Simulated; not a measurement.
One structure, 3 elements: Li3Fe, Na3Fe, Rb3Fe

Plane-wave DFT with scalar-relativistic PAW potentials, cutoff 420 eV, Γ-centred meshes chosen by cell and gap, Gaussian smearing with energies taken to zero width. Every cell was relaxed (cell and atoms) in a run of its own, within the symmetry of its start. Functional: PBE.

All members share space group Pm-3n and the same sites; only the element on one set of sites changes (Li, Na, Rb). Members needn't be the stable form of their composition. Energies over the elements, where given, are against the elements' standard states in the same functional (H₂, N₂, O₂ and halogens uncorrected, Hg as a solid). The first member:

Space group Pm-3n (No. 223). a = 5.020 Å, b = 5.020 Å, c = 5.020 Å, α = 90.00°, β = 90.00°, γ = 90.00°
| atom | site | symmetry | x | y | z |
| --- | --- | --- | --- | --- | --- |
| Li | 6c | -4m.2 | 0.0000 | 0.5000 | 0.2500 |
| Fe | 2a | m-3. | 0.0000 | 0.0000 | 0.0000 |

Q: How do size, gap and binding change down the group?

A:
| compound | V (Å³/atom) | a (Å) | energy over elements (eV/atom) | largest moment (μB) |
| --- | --- | --- | --- | --- |
| Li3Fe | 15.81 | 5.020 | 0.425 | 2.85 |
| Na3Fe | 27.24 | 6.018 | 0.705 | 3.22 |
| Rb3Fe | 56.10 | 7.656 | 0.876 | 3.33 |

Over the series the volume grows at each step down the group; all are metallic on the mesh; none is bound against its elements in this structure, and Li comes closest.

Only parallel moments were tried here. Magnetic cells started from one order each; another order can shift an energy by tens of meV per atom.

Cost: 7 timed runs behind this took 2.2 s to 2.9 min of wall time each (median 18 s), on one thread of Arm Neoverse V1 or Intel Xeon Platinum 8488C (Sapphire Rapids), where recorded. Launch command of the longest: `dft run input.yaml --threads 1 --pin off --max-ram 2560MiB --backend cpu --events-out ev --progress --plain --runs-dir out`. Some hosts were shared, so the times are rough. The program was a development build.
